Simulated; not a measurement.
# ZrGeS (PbFCl type): response to moved atoms and strain

Aim: move atoms of ZrGeS (PbFCl type) or strain its cell, and read the forces, the stress and the rise in energy.

Program: an electronic-structure code. Level of theory: DFT PBE, scalar-relativistic, plane waves, PAW. These are calculated values, not measurements.

2 further runs of the same task are left out: 1 that didn't finish, 1 set aside as unsound or not needed. Runs told in other sessions of the task aren't counted.

### 1 The starting structure

Symmetry: P4/nmm, No. 129, tetragonal system. The conventional cell has a = 3.649 Å, b = 3.649 Å, c = 8.089 Å, α = 90.00°, β = 90.00°, γ = 90.00°. Around Zr (site symmetry 4mm) lie 5 S at 2.71 to 2.79 Å and 4 Ge at 2.88 Å. Around Ge (site symmetry -4m2) lie 4 Ge at 2.58 Å and 4 Zr at 2.88 Å. S (site symmetry 4mm) is surrounded by 5 Zr at 2.71 to 2.79 Å.

Coordinates:

```xyz
6
Lattice="3.6488 0.0000 0.0000 0.0000 3.6488 0.0000 0.0000 0.0000 8.0888" Properties=species:S:1:pos:R:3 pbc="T T T"
Zr    1.8244    0.0000    2.2314
Zr    0.0000    1.8244    5.8574
Ge    0.0000    0.0000    0.0000
Ge    1.8244    1.8244    0.0000
S     1.8244    0.0000    5.0243
S     0.0000    1.8244    3.0644
```

An earlier run at PBE left this cell at 17.949 Å³/atom and 0.00 GPa (8×8×4 mesh).

The changes: atom 5 (S) moved 0.05 Å along x; atom 3 (Ge) moved 0.02 Å along z; strain e5 = +0.01, atoms carried along; strain e6 = -0.01, atoms carried along; all atoms moved at random (σ = 0.1 Å), cell strained at random (1 %); all atoms moved at random (σ = 0.1 Å), cell strained at random (1 %).

### 2 Atom 5 (S) moved 0.05 Å along x

input.yaml reads:

```yaml
crystal:
  lattice:
    - [3.6488378599, 0.0, 0.0]
    - [0.0, 3.6488378599, 0.0]
    - [0.0, 0.0, 8.0887703994]
  atoms:
    - { symbol: Zr, position: [0.5, 0.0, 0.2758628248] }
    - { symbol: Zr, position: [0.0, 0.5, 0.7241371752] }
    - { symbol: Ge, position: [0.0, 0.0, 0.0] }
    - { symbol: Ge, position: [0.5, 0.5, 0.0] }
    - { symbol: S, position: [0.5137029931, 0.0, 0.6211492702] }
    - { symbol: S, position: [0.0, 0.5, 0.3788507298] }
basis:
  ecutwfc: 420
  ecutrho_ratio: 4
kpoints:
  mp_grid: { grid: [8, 8, 4] }
hamiltonian:
  xc: pbe
scf:
  occupations: { method: gaussian, width: 0.05 }
output:
  forces: true
  stress: true
  eigenvalues: true
  write_density: true
  write_potential: true
  elf: true
  volumetric_format: npy
```

Launch:

```sh
> dft run input.yaml --threads 4 --pin off --max-ram 7168MiB --backend cpu --events-out ev --progress --plain --runs-dir out
```

What it wrote (excerpt; [...] marks lines left out):

```text
Warning: RAYON_NUM_THREADS=4 ignored (pool sized by the plan → 4); use --threads N
[...]
Pseudopotentials: kind: paw
Pseudopotential: Zr, paw, valence charge 12, recommended cutoff 420 eV (normal), Zr.paw
Pseudopotential: Ge, paw, valence charge 14, recommended cutoff 420 eV (normal), Ge.paw
Pseudopotential: S, paw, valence charge 6, recommended cutoff 420 eV (normal), S.paw
Functional definition: PBE
[...]
Crystal: 6 atoms, lattice volume = 107.694 Å³
Basis set: ecut = 420 eV, 2075 PW (Γ), exchange–correlation on 50×50×120 points (8 copies of the dense FFT grid, shifted against one another)
Bands: 39, of which v1, the nominal top of the filled ones, is band 32 counted from 1 (31 counted from 0)
Symmetry: 2 space group operations
Space group: Pm (ITA 6), of the structure as read, at distance tolerance 4.8e-5 Å
k-points: 90 of 256 (time reversal used)
[...]
SCF iter   1: F=—  HF=-18768.728845 eV  |F-HF|=—  |Δ(HF+E_count)|=         —  Δρ=3.61e-3  dr2=1.66e-2  ethr=1.77e-3  ⟨swp⟩=6.1  Hψ=14832  notcnv=0
[...]
SCF iter   6: F=-18768.732380 eV  HF=-18768.732380 eV  |F-HF|=3.83e-8  |Δ(HF+E_count)|=   3.63e-7  Δρ=7.78e-6  dr2=4.25e-8  ethr=1.56e-10  ⟨swp⟩=11.6  Hψ=23728  notcnv=0
[...]
SCF converged after 6 iterations
Free energy (F): -18768.732380 eV
[...]
E sigma→0 (E₀):  -18768.731921 eV
Entropy (-TS):   -0.000919 eV (-0.153 meV/atom)
Fermi energy:    13.334189 eV
[...]
--- Forces (eV/Å), atoms counted from 1 ---
  atom   1  Zr     0.00872998     0.00000000    -0.00009126
  atom   2  Zr     0.20915464     0.00000000     0.00706794
  atom   3  Ge     0.01616825     0.00000000     0.00177068
  atom   4  Ge    -0.00415334     0.00000000     0.00037849
  atom   5  S     -0.32362862     0.00000000    -0.00637522
  atom   6  S      0.09373142     0.00000000    -0.00274846
[...]
--- Stress (GPa, compression-positive) ---
        0.033977       0.000000       0.081047
        0.000000       0.064114       0.000000
        0.081047       0.000000       0.026248
  P = ⅓ Tr σ = 0.0414 GPa (0.414 kbar)
--- Band table (eV; the first three rows and the last of 90) ---
[...]
```

Run time: 13 s. Hardware: 4 threads of Arm Neoverse V1, shared host; peak memory 0.6 GiB.

In short: volume 17.949 Å³/atom, pressure 0.04 GPa, metallic.

Forces on the atoms, as numbers:

```tsv
atom	x (eV/Å)	y (eV/Å)	z (eV/Å)
Zr1	0.009	0.000	0.000
Zr2	0.209	0.000	0.007
Ge3	0.016	0.000	0.002
S5	-0.324	0.000	-0.006
S6	0.094	0.000	-0.003
```

Density in a lattice plane of the grid's cell (edges 3.65 and 8.09 Å, at 0.000 of the third edge), which holds Zr and Ge and S.

Values in e/Å³, 12 rows by 6 columns:
```
 1.69  0.52  0.15  0.08  0.15  0.52
 0.25  0.17  0.09  0.07  0.09  0.17
 0.12  0.14  0.27  0.41  0.31  0.16
 0.12  0.25  0.95  0.81  1.06  0.32
 0.08  0.21  0.94  0.76  1.03  0.28
 0.05  0.09  0.34  0.66  0.40  0.11
 0.08  0.09  0.18  0.34  0.19  0.09
 0.12  0.18  1.76  3.73  1.76  0.18
 0.12  0.23  2.67  3.64  2.67  0.23
 0.25  0.24  0.47  0.99  0.47  0.24
 1.69  0.58  0.25  0.17  0.25  0.58
56.66  2.28  0.25  0.10  0.25  2.28
```
Columns run along the first of these edges and rows up along the second, over one cell in 6 and 12 even steps from the bottom left corner. Atoms in the plane (fractional): Zr at (0.50, 0.28), Ge at (0.00, 0.00), S at (0.51, 0.62).

ELF in the same plane.

Values, 12 rows by 6 columns:
```
0.31 0.41 0.25 0.06 0.24 0.40
0.68 0.45 0.10 0.06 0.10 0.43
0.24 0.27 0.59 0.69 0.62 0.30
0.16 0.61 0.85 0.31 0.81 0.69
0.08 0.52 0.80 0.28 0.75 0.62
0.03 0.13 0.72 0.90 0.77 0.18
0.08 0.06 0.09 0.17 0.10 0.06
0.16 0.10 0.73 0.71 0.73 0.10
0.24 0.14 0.80 0.29 0.80 0.14
0.68 0.46 0.27 0.49 0.27 0.46
0.31 0.47 0.43 0.16 0.43 0.47
0.28 0.21 0.36 0.16 0.36 0.21
```
Columns run along the first of these edges and rows up along the second, over one cell in 6 and 12 even steps from the bottom left corner. Atoms in the plane (fractional): Zr at (0.50, 0.28), Ge at (0.00, 0.00), S at (0.51, 0.62).

Both are smooth fields of the valence electrons: close to the nuclei they are not physical.

Outside the cores ELF peaks at 0.92 in the shell around S, 0.9 Å from S; 0.87 beside S, off the lines to its neighbours, 0.9 Å from S; 0.68 beside Ge, off the lines to its neighbours, 1.4 Å from Ge.

### 3 Atom 3 (Ge) moved 0.02 Å along z

input.yaml: that of step 2 with these lines changed.

```diff
@@ -8,5 +8,5 @@
     - { symbol: Zr, position: [0.0, 0.5, 0.7241371752] }
-    - { symbol: Ge, position: [0.0, 0.0, 0.0] }
+    - { symbol: Ge, position: [0.0, 0.0, 0.0024725637] }
     - { symbol: Ge, position: [0.5, 0.5, 0.0] }
-    - { symbol: S, position: [0.5137029931, 0.0, 0.6211492702] }
+    - { symbol: S, position: [0.5, 0.0, 0.6211492702] }
     - { symbol: S, position: [0.0, 0.5, 0.3788507298] }
@@ -25,5 +25 @@
   eigenvalues: true
-  write_density: true
-  write_potential: true
-  elf: true
-  volumetric_format: npy
```

Launch:

```sh
> dft run input.yaml --threads 4 --pin off --max-ram 7168MiB --backend cpu --events-out ev --progress --plain --runs-dir out
```

What it wrote (excerpt; [...] marks lines left out):

```text
Warning: RAYON_NUM_THREADS=4 ignored (pool sized by the plan → 4); use --threads N
[...]
[... 5 set-up lines as earlier in the session ...]
[...]
Crystal: 6 atoms, lattice volume = 107.694 Å³
Basis set: ecut = 420 eV, 2075 PW (Γ), exchange–correlation on 50×50×120 points (8 copies of the dense FFT grid, shifted against one another)
Bands: 39, of which v1, the nominal top of the filled ones, is band 32 counted from 1 (31 counted from 0)
Symmetry: 4 space group operations
Space group: Pmm2 (ITA 25), of the structure as read, at distance tolerance 4.8e-5 Å
k-points: 75 of 256 (time reversal used)
[...]
SCF iter   6: F=-18768.738881 eV  HF=-18768.738881 eV  |F-HF|=3.99e-8  |Δ(HF+E_count)|=   3.50e-7  Δρ=7.95e-6  dr2=4.44e-8  ethr=1.56e-10  ⟨swp⟩=6.1  Hψ=12197  notcnv=0
[...]
SCF converged after 6 iterations
Free energy (F): -18768.738881 eV
[...]
E sigma→0 (E₀):  -18768.738423 eV
Entropy (-TS):   -0.000916 eV (-0.153 meV/atom)
Fermi energy:    13.334172 eV
[...]
--- Forces (eV/Å), atoms counted from 1 ---
  atom   1  Zr     0.00000000     0.00000000     0.06950428
  atom   2  Zr     0.00000000     0.00000000     0.06492356
  atom   3  Ge    -0.00000000     0.00000000    -0.15841915
  atom   4  Ge    -0.00000000     0.00000000    -0.00883993
  atom   5  S      0.00000000     0.00000000     0.01654672
  atom   6  S     -0.00000000     0.00000000     0.01628393
[...]
--- Stress (GPa, compression-positive) ---
        0.053925       0.000000      -0.000000
        0.000000      -0.051940       0.000000
       -0.000000       0.000000       0.012574
  P = ⅓ Tr σ = 0.0049 GPa (0.049 kbar)
--- Band table (eV; the first three rows and the last of 75) ---
[...]
```

Wall time 7.7 s (4 threads of Arm Neoverse V1, shared host); peak memory 0.54 GiB.

Read off: volume 17.949 Å³/atom, pressure 0.00 GPa, a metal on this mesh.

Forces on the atoms, as numbers:

```tsv
atom	x (eV/Å)	y (eV/Å)	z (eV/Å)
Zr1	0.000	0.000	0.070
Zr2	0.000	0.000	0.065
Ge3	0.000	0.000	-0.158
Ge4	0.000	0.000	-0.009
S5	0.000	0.000	0.017
S6	0.000	0.000	0.016
```

### 4 Strain e5 = +0.01, atoms carried along

input.yaml: that of step 3 with these lines changed.

```diff
@@ -2,5 +2,5 @@
   lattice:
-    - [3.6488378599, 0.0, 0.0]
+    - [3.6488378599, 0.0, 0.0182441893]
     - [0.0, 3.6488378599, 0.0]
-    - [0.0, 0.0, 8.0887703994]
+    - [0.040443852, 0.0, 8.0887703994]
   atoms:
@@ -8,3 +8,3 @@
     - { symbol: Zr, position: [0.0, 0.5, 0.7241371752] }
-    - { symbol: Ge, position: [0.0, 0.0, 0.0024725637] }
+    - { symbol: Ge, position: [0.0, 0.0, 0.0] }
     - { symbol: Ge, position: [0.5, 0.5, 0.0] }
```

Launch:

```sh
> dft run input.yaml --threads 4 --pin off --max-ram 7168MiB --backend cpu --events-out ev --progress --plain --runs-dir out
```

What it wrote (excerpt; [...] marks lines left out):

```text
Warning: RAYON_NUM_THREADS=4 ignored (pool sized by the plan → 4); use --threads N
[...]
[... 5 set-up lines as earlier in the session ...]
[...]
Crystal: 6 atoms, lattice volume = 107.691 Å³
Basis set: ecut = 420 eV, 2091 PW (Γ), exchange–correlation on 50×50×120 points (8 copies of the dense FFT grid, shifted against one another)
Bands: 39, of which v1, the nominal top of the filled ones, is band 32 counted from 1 (31 counted from 0)
[... 1 set-up line as earlier in the session ...]
Space group: P21/m (ITA 11), of the structure as read, at distance tolerance 4.8e-5 Å
k-points: 90 of 256
[...]
SCF iter   6: F=-18768.737737 eV  HF=-18768.737737 eV  |F-HF|=3.88e-8  |Δ(HF+E_count)|=   3.60e-7  Δρ=7.84e-6  dr2=4.35e-8  ethr=1.56e-10  ⟨swp⟩=6.0  Hψ=14617  notcnv=0
[...]
SCF converged after 6 iterations
Free energy (F): -18768.737737 eV
[...]
E sigma→0 (E₀):  -18768.737276 eV
Entropy (-TS):   -0.000922 eV (-0.154 meV/atom)
Fermi energy:    13.334754 eV
[...]
--- Forces (eV/Å), atoms counted from 1 ---
  atom   1  Zr    -0.03722089     0.00000000     0.00290583
  atom   2  Zr     0.03722089     0.00000000    -0.00290583
  atom   3  Ge     0.02115273    -0.00000000    -0.00157187
  atom   4  Ge    -0.02115273     0.00000000     0.00157187
  atom   5  S      0.01080171    -0.00000000     0.00005538
  atom   6  S     -0.01080171     0.00000000    -0.00005538
[...]
--- Stress (GPa, compression-positive) ---
        0.013344       0.000000      -0.810198
        0.000000       0.003324      -0.000000
       -0.810198      -0.000000       0.019159
  P = ⅓ Tr σ = 0.0119 GPa (0.119 kbar)
--- Band table (eV; the first three rows and the last of 90) ---
[...]
```

Wall time 6 s (4 threads of Arm Neoverse V1, shared host); peak memory 0.62 GiB.

In short: volume 17.949 Å³/atom, pressure 0.01 GPa, no gap.

Forces on the atoms, as numbers:

```tsv
atom	x (eV/Å)	y (eV/Å)	z (eV/Å)
Zr1	-0.037	0.000	0.003
Zr2	0.037	0.000	-0.003
Ge3	0.021	0.000	-0.002
Ge4	-0.021	0.000	0.002
S5	0.011	0.000	0.000
S6	-0.011	0.000	0.000
```

### 5 Strain e6 = -0.01, atoms carried along

input.yaml: that of step 4 with these lines changed.

```diff
@@ -2,5 +2,5 @@
   lattice:
-    - [3.6488378599, 0.0, 0.0182441893]
-    - [0.0, 3.6488378599, 0.0]
-    - [0.040443852, 0.0, 8.0887703994]
+    - [3.6488378599, -0.0182441893, 0.0]
+    - [-0.0182441893, 3.6488378599, 0.0]
+    - [0.0, 0.0, 8.0887703994]
   atoms:
```

Launch:

```sh
> dft run input.yaml --threads 4 --pin off --max-ram 7168MiB --backend cpu --events-out ev --progress --plain --runs-dir out
```

What it wrote (excerpt; [...] marks lines left out):

```text
Warning: RAYON_NUM_THREADS=4 ignored (pool sized by the plan → 4); use --threads N
[...]
[... 5 set-up lines as earlier in the session ...]
[...]
Crystal: 6 atoms, lattice volume = 107.691 Å³
Basis set: ecut = 420 eV, 2087 PW (Γ), exchange–correlation on 50×50×120 points (8 copies of the dense FFT grid, shifted against one another)
Bands: 39, of which v1, the nominal top of the filled ones, is band 32 counted from 1 (31 counted from 0)
Symmetry: 8 space group operations
Space group: Cmme (ITA 67), of the structure as read, at distance tolerance 4.8e-5 Å
k-points: 63 of 256
[...]
SCF iter   6: F=-18768.736657 eV  HF=-18768.736657 eV  |F-HF|=4.16e-8  |Δ(HF+E_count)|=   3.36e-7  Δρ=8.09e-6  dr2=4.54e-8  ethr=1.56e-10  ⟨swp⟩=6.2  Hψ=10173  notcnv=0
[...]
SCF converged after 6 iterations
Free energy (F): -18768.736657 eV
[...]
E sigma→0 (E₀):  -18768.736181 eV
Entropy (-TS):   -0.000952 eV (-0.159 meV/atom)
Fermi energy:    13.332997 eV
[...]
--- Forces (eV/Å), atoms counted from 1 ---
  atom   1  Zr     0.00000000     0.00000000    -0.00100196
  atom   2  Zr     0.00000000     0.00000000     0.00100196
  atom   3  Ge     0.00000000     0.00000000     0.00000000
  atom   4  Ge     0.00000000     0.00000000     0.00000000
  atom   5  S      0.00000000    -0.00000000    -0.00093859
  atom   6  S      0.00000000     0.00000000     0.00093859
[...]
--- Stress (GPa, compression-positive) ---
        0.025866       1.132971       0.000000
        1.132971       0.025866       0.000000
        0.000000       0.000000       0.005520
  P = ⅓ Tr σ = 0.0191 GPa (0.191 kbar)
--- Band table (eV; the first three rows and the last of 63) ---
[...]
```

Run time: 4.3 s. Hardware: 4 threads of Arm Neoverse V1, shared host; peak memory 0.56 GiB.

In short: volume 17.949 Å³/atom, pressure 0.02 GPa, no gap.

### 6 All atoms moved at random (σ = 0.1 Å), cell strained at random (1 %)

input.yaml reads:

```yaml
crystal:
  lattice:
    - [3.6212654042, 0.0160762422, 0.0135899145]
    - [0.0160762422, 3.6607513366, 0.0571319125]
    - [0.0301262216, 0.1266504407, 8.0310820884]
  atoms:
    - { symbol: Zr, position: [0.4689221743, 0.000651066, 0.2949128209] }
    - { symbol: Zr, position: [0.0218727225, 0.505781019, 0.7267846187] }
    - { symbol: Ge, position: [-0.0287179471, -0.0166392355, 0.0002457121] }
    - { symbol: Ge, position: [0.5069485377, 0.500269343, -0.0143935981] }
    - { symbol: S, position: [0.5091207781, -0.0059687416, 0.6000315736] }
    - { symbol: S, position: [0.0218537345, 0.5159065491, 0.3924188728] }
basis:
  ecutwfc: 420
  ecutrho_ratio: 4
kpoints:
  mp_grid: { grid: [8, 8, 4] }
hamiltonian:
  xc: pbe
scf:
  occupations: { method: gaussian, width: 0.05 }
output:
  forces: true
  stress: true
  eigenvalues: true
```

Launch:

```sh
> dft run input.yaml --threads 4 --pin off --max-ram 7168MiB --backend cpu --events-out ev --progress --plain --runs-dir out
```

What it wrote (excerpt; [...] marks lines left out):

```text
Warning: RAYON_NUM_THREADS=4 ignored (pool sized by the plan → 4); use --threads N
[...]
[... 5 set-up lines as earlier in the session ...]
[...]
Crystal: 6 atoms, lattice volume = 106.435 Å³
Basis set: ecut = 420 eV, 2075 PW (Γ), exchange–correlation on 50×50×108 points (8 copies of the dense FFT grid, shifted against one another)
Bands: 39, of which v1, the nominal top of the filled ones, is band 32 counted from 1 (31 counted from 0)
Symmetry: 1 space group operations
Space group: P1 (ITA 1), of the structure as read, at distance tolerance 4.7e-5 Å
k-points: 132 of 256 (time reversal used)
[...]
SCF iter   8: F=-18768.022796 eV  HF=-18768.022796 eV  |F-HF|=1.22e-8  |Δ(HF+E_count)|=   4.21e-9  Δρ=2.81e-6  dr2=2.05e-8  ethr=1.56e-10  ⟨swp⟩=8.3  Hψ=19427  notcnv=0
[...]
SCF converged after 8 iterations
Free energy (F): -18768.022796 eV
[...]
E sigma→0 (E₀):  -18768.022216 eV
Entropy (-TS):   -0.001160 eV (-0.193 meV/atom)
Fermi energy:    13.542789 eV
[...]
--- Forces (eV/Å), atoms counted from 1 ---
  atom   1  Zr     0.99326202     0.24521063    -2.74345359
  atom   2  Zr    -0.39756082    -0.19351789    -1.07798967
  atom   3  Ge     0.64389490     0.48304658     0.49477353
  atom   4  Ge    -0.49651163    -0.33484587     1.17412002
  atom   5  S      0.29992780     0.33606051     2.73791589
  atom   6  S     -1.04301535    -0.53595857    -0.58538219
[...]
--- Stress (GPa, compression-positive) ---
        4.618674       0.568820       0.717933
        0.568820       2.388660      -1.688235
        0.717933      -1.688235       6.240159
  P = ⅓ Tr σ = 4.4158 GPa (44.158 kbar)
--- Band table (eV; the first three rows and the last of 132) ---
[...]
```

Wall time 15 s (4 threads of Arm Neoverse V1, shared host); peak memory 0.67 GiB.

In short: volume 17.739 Å³/atom, pressure 4.42 GPa, no gap.

Forces on the atoms, as numbers:

```tsv
atom	x (eV/Å)	y (eV/Å)	z (eV/Å)
Zr1	0.993	0.245	-2.743
Zr2	-0.398	-0.194	-1.078
Ge3	0.644	0.483	0.495
Ge4	-0.497	-0.335	1.174
S5	0.300	0.336	2.738
S6	-1.043	-0.536	-0.585
```

### 7 All atoms moved at random (σ = 0.1 Å), cell strained at random (1 %)

input.yaml reads:

```yaml
crystal:
  lattice:
    - [3.6648420272, -0.007118605, 0.0191267292]
    - [-0.007118605, 3.6192699905, 0.03211464]
    - [0.0424002728, 0.0711919683, 8.1715140171]
  atoms:
    - { symbol: Zr, position: [0.50867702, 0.0340969131, 0.2776323986] }
    - { symbol: Zr, position: [0.0138320358, 0.5019779941, 0.7218975544] }
    - { symbol: Ge, position: [-0.0134792844, 0.0014124702, -0.0074123567] }
    - { symbol: Ge, position: [0.4624067737, 0.4862944227, -0.005569584] }
    - { symbol: S, position: [0.4980663505, 0.0107030058, 0.6431042292] }
    - { symbol: S, position: [0.0304971044, 0.4655151942, 0.3703477585] }
basis:
  ecutwfc: 420
  ecutrho_ratio: 4
kpoints:
  mp_grid: { grid: [8, 8, 4] }
hamiltonian:
  xc: pbe
scf:
  occupations: { method: gaussian, width: 0.05 }
output:
  forces: true
  stress: true
  eigenvalues: true
```

Launch:

```sh
> dft run input.yaml --threads 4 --pin off --max-ram 7168MiB --backend cpu --events-out ev --progress --plain --runs-dir out
```

What it wrote (excerpt; [...] marks lines left out):

```text
Warning: RAYON_NUM_THREADS=4 ignored (pool sized by the plan → 4); use --threads N
[...]
[... 5 set-up lines as earlier in the session ...]
[...]
Crystal: 6 atoms, lattice volume = 108.376 Å³
Basis set: ecut = 420 eV, 2101 PW (Γ), exchange–correlation on 50×50×120 points (8 copies of the dense FFT grid, shifted against one another)
Bands: 39, of which v1, the nominal top of the filled ones, is band 32 counted from 1 (31 counted from 0)
[... 1 set-up line as earlier in the session ...]
Space group: P1 (ITA 1), of the structure as read, at distance tolerance 4.8e-5 Å
k-points: 132 of 256 (time reversal used)
[...]
SCF iter   8: F=-18768.202582 eV  HF=-18768.202582 eV  |F-HF|=5.89e-10  |Δ(HF+E_count)|=   3.71e-8  Δρ=2.99e-6  dr2=1.54e-8  ethr=1.56e-10  ⟨swp⟩=8.0  Hψ=19128  notcnv=0
[...]
SCF converged after 8 iterations
Free energy (F): -18768.202582 eV
[...]
E sigma→0 (E₀):  -18768.201721 eV
Entropy (-TS):   -0.001723 eV (-0.287 meV/atom)
Fermi energy:    13.281547 eV
[...]
--- Forces (eV/Å), atoms counted from 1 ---
  atom   1  Zr     0.33150078    -1.66866143    -0.75700068
  atom   2  Zr    -0.65573496     0.23805307     0.36990481
  atom   3  Ge    -0.35026946    -0.35308373     0.50048041
  atom   4  Ge     0.98859227     0.63853618     0.40820303
  atom   5  S      0.49253203    -0.38168768    -1.28859270
  atom   6  S     -0.80661866     1.52684638     0.76700814
[...]
--- Stress (GPa, compression-positive) ---
        2.293781      -0.428177      -0.783381
       -0.428177       3.755727      -1.197241
       -0.783381      -1.197241      -0.587166
  P = ⅓ Tr σ = 1.8208 GPa (18.208 kbar)
--- Band table (eV; the first three rows and the last of 132) ---
[...]
```

It took 16 s on 4 threads of Arm Neoverse V1, shared host; peak memory 0.68 GiB.

In short: volume 18.063 Å³/atom, pressure 1.82 GPa, a metal on this mesh.

Forces on the atoms, as numbers:

```tsv
atom	x (eV/Å)	y (eV/Å)	z (eV/Å)
Zr1	0.332	-1.669	-0.757
Zr2	-0.656	0.238	0.370
Ge3	-0.350	-0.353	0.500
Ge4	0.989	0.639	0.408
S5	0.493	-0.382	-1.289
S6	-0.807	1.527	0.767
```

### 8 Results

| change | change of free energy (meV/atom) | largest force (eV/Å) | largest change of stress (GPa) |
| --- | --- | --- | --- |
| atom 5 (S) moved 0.05 Å along x | 1.35 | 0.324 | 0.08 |
| atom 3 (Ge) moved 0.02 Å along z | 0.26 | 0.158 | 0.06 |
| strain e5 = +0.01, atoms carried along | 0.45 | 0.037 | 0.81 |
| strain e6 = -0.01, atoms carried along | 0.63 | 0.001 | 1.13 |
| all atoms moved at random (σ = 0.1 Å), cell strained at random (1 %) | 119.61 | 2.928 | 6.24 |
| all atoms moved at random (σ = 0.1 Å), cell strained at random (1 %) | 89.65 | 1.889 | 3.76 |

Moving atom 5 by 0.05 Å meets a restoring force of 0.324 eV/Å along the move, a force constant of about 6.5 eV/Å². Moving atom 3 by 0.02 Å meets a restoring force of 0.158 eV/Å along the move, a force constant of about 7.9 eV/Å². The strain e5 = +0.01 changes that stress component by -0.81 GPa (compression positive), a ratio of 81 GPa; that is a secant over a finite strain with the atoms carried along, not the elastic constant. The strain e6 = -0.01 changes that stress component by +1.13 GPa (compression positive), a ratio of 113 GPa; that is a secant over a finite strain with the atoms carried along, not the elastic constant. No change lowers the energy by more than 0.5 meV/atom; other distortions weren't tried. No dispersion term is included, so distances between weakly bound layers or units are the least certain numbers.
